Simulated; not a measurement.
An input:

```yaml
crystal:
  lattice:
    - [4.9242380981, 0.0, 0.0]
    - [-2.462119049, 4.2645152872, 0.0]
    - [0.0, 0.0, 3.0929523597]
  atoms:
    - { symbol: Sc, position: [1.0, 1.0, 0.0] }
    - { symbol: Sc, position: [0.3333333333, 0.6666666667, 0.5] }
    - { symbol: Sc, position: [0.6666666667, 0.3333333333, 0.5] }
hamiltonian:
  xc: pbesol
  pseudopotentials:
    kind: paw
    paw:
      Sc: "pseudopotentials/Sc.paw"
basis:
  ecutwfc: 420
  fft_grid_basis: typed
kpoints:
  mp_grid: { grid: [8, 8, 11], shift: [0, 0, 0] }
magnetization:
  spin_polarized: false
scf:
  occupations: { method: fermi_dirac, width: 0.1 }
  lower_state_search: "off"
output:
  stress: true
  write_density: true
  write_potential: true
  elf: true
  volumetric_format: npy
```

and its output:

```
Warning: the record states the generating functional pbe (its physics header spells it `PBE`), which answers neither for hamiltonian.xc's functional nor for the pbesol family's — results may be inconsistent (PPs are generated against a specific XC)
Engine: dft, aarch64-unknown-linux-gnu
Pseudopotentials: kind: paw
Pseudopotential: Sc, paw, valence charge 11, recommended cutoff 420 eV (normal) 
Functional definition: PBEsol
  exchange = pbesol_x
  correlation = pbesol_c
Crystal: 3 atoms, lattice volume = 64.950 Å³
Basis set: ecut = 420 eV, 1265 PW (Γ)
Bands: 21, of which v1, the nominal top of the filled ones, is band 17 counted from 1 (16 counted from 0)
Symmetry: 24 space group operations
Space group: P6/mmm (ITA 191), of the structure as read, at distance tolerance 4.0e-5 Å
k-points: 60 of 704
Non-local potential: Sc, projectors of the file, l = 0: 3, l = 1: 2, l = 2: 3, l = 3: 1
PAW form: soft (Blöchl's): semilocal exchange-correlation on the pseudo side does not see the compensation charge
PAW frozen core: Sc, regenerated for the run's functional, and the local potential with it (the file was generated under x = pbe(κ = 0.804, μ = 0.2195149727645171), c = pbe(β = 0.06672455060314922))
PAW one-centre angular grid: Sc, 590 points (default); XC on 64 Gauss nodes
Initial density: superposition of atomic densities (neutral atoms: chi_scale 0, normalization atom), corrected by the library's trained network
Initial wavefunctions: pseudopotential atomic-orbital guess
Functional: x = pbesol(κ = 0.804, μ = 0.12345679012345678), c = pbesol(β = 0.046)
SCF iter   1: F=—  HF=-6333.946368 eV  |F-HF|=—  |Δ(HF+E_count)|=         —  Δρ=4.98e-3  dr2=1.41e-2  ethr=1.77e-3  ⟨swp⟩=3.9  Hψ=4507  notcnv=0
SCF iter   2: F=—  HF=-6333.943885 eV  |F-HF|=—  |Δ(HF+E_count)|=   2.48e-3  Δρ=2.62e-3  dr2=4.23e-3  ethr=4.27e-5  ⟨swp⟩=1.9  Hψ=2100  notcnv=0
SCF iter   3: F=—  HF=-6333.943451 eV  |F-HF|=—  |Δ(HF+E_count)|=   4.34e-4  Δρ=2.63e-4  dr2=5.15e-5  ethr=1.28e-5  ⟨swp⟩=2.6  Hψ=2038  notcnv=0
SCF iter   4: F=—  HF=-6333.943456 eV  |F-HF|=—  |Δ(HF+E_count)|=   4.57e-6  Δρ=1.16e-4  dr2=2.36e-5  ethr=1.56e-7  ⟨swp⟩=2.0  Hψ=1594  notcnv=0
SCF iter   5: F=—  HF=-6333.943453 eV  |F-HF|=—  |Δ(HF+E_count)|=   2.62e-6  Δρ=2.12e-5  dr2=6.16e-7  ethr=7.15e-8  ⟨swp⟩=2.0  Hψ=1527  notcnv=0
SCF iter   6: F=-6333.943453 eV  HF=-6333.943453 eV  |F-HF|=2.97e-9  |Δ(HF+E_count)|=   1.05e-7  Δρ=3.76e-6  dr2=4.84e-9  ethr=3.03e-10  ⟨swp⟩=7.0  Hψ=6515  notcnv=0
SCF 1 converged in 6 iterations: F = -6333.943453 eV  dr2 = 4.84e-9
SCF converged after 6 iterations
Free energy (F): -6333.943453 eV
Harris-Foulkes:  -6333.943453 eV  (|F-HF|=2.97e-9)
Internal energy: -6333.767783 eV  (E = F + TS)
E sigma→0 (E₀):  -6333.855618 eV
Entropy (-TS):   -0.175670 eV (-58.557 meV/atom)
Fermi energy:    10.640670 eV
--- Per-component energies (eV) ---
  E_band       = -448.291048
  E_kinetic    = 787.130570
  E_local      = -2376.727301  (includes V_loc(G=0)·N_el)
  E_nonlocal   = 255.485490
  E_hartree    = 811.380672
  E_xc         = -311.252203
  E_vxc        = -387.323037  (∫ρ·V_xc dr)
  E_paw        = -2797.303324  (= ΣΔE_a)
  E_vpaw       = -349.617238  (= ΣTr[D̂ρ^β])
  E_aug_tail   = 0.000027  (compensation charges beyond the density's cutoff)
  E_ewald      = -2702.868790
  E_core_change = 0.387075  (= ΣΔE_core)
  E_smearing   = -0.175670  (= −TS)
  E_closure    = -0.000000  (closes the sum)
  Σ components = -6333.943453   (vs F -6333.943453, Δ=0.00e0)
--- Stress (GPa, compression-positive) ---
        5.195284       0.000000       0.000000
        0.000000       5.195284       0.000000
        0.000000       0.000000       5.310202
  P = ⅓ Tr σ = 5.2336 GPa (52.336 kbar)
--- Band table (eV; the first three rows and the last of 60) ---
  k-point 0: bands = ["-38.2226", "-38.0947", "-38.0473", "-17.1552", "-17.1552", "-16.9673", "-16.9673", "-16.7847", "-16.6340", "-16.6029", "-16.5749", "-16.5749", "5.3773", "9.6874", "10.6603", "10.6603", "10.6936", "10.6936", "11.4449", "12.4292", "12.9386"]
  k-point 1: bands = ["-38.2179", "-38.0931", "-38.0443", "-17.1513", "-17.1513", "-16.9588", "-16.9588", "-16.8126", "-16.6609", "-16.6350", "-16.5777", "-16.5777", "5.5369", "9.8034", "10.5972", "10.5972", "10.6049", "10.6049", "11.6654", "12.5700", "12.8102"]
  k-point 2: bands = ["-38.2051", "-38.0890", "-38.0364", "-17.1407", "-17.1407", "-16.9349", "-16.9349", "-16.8867", "-16.7325", "-16.7206", "-16.5862", "-16.5862", "5.9979", "10.0763", "10.3426", "10.3426", "10.4578", "10.4578", "12.3043", "12.6848", "12.6848"]
  k-point 59: bands = ["-38.0959", "-38.0797", "-38.0751", "-17.2604", "-17.1126", "-17.0675", "-16.9511", "-16.8671", "-16.8314", "-16.7964", "-16.7712", "-16.5658", "8.9208", "9.6517", "9.9752", "10.2995", "10.3473", "10.4600", "11.7323", "12.1959", "12.4642"]
```

Time and hardware: the PBEsol equation of state behind this (3 atoms in its input) took 2.6 s of wall time on 2 threads (processor not recorded). The program was a development build.
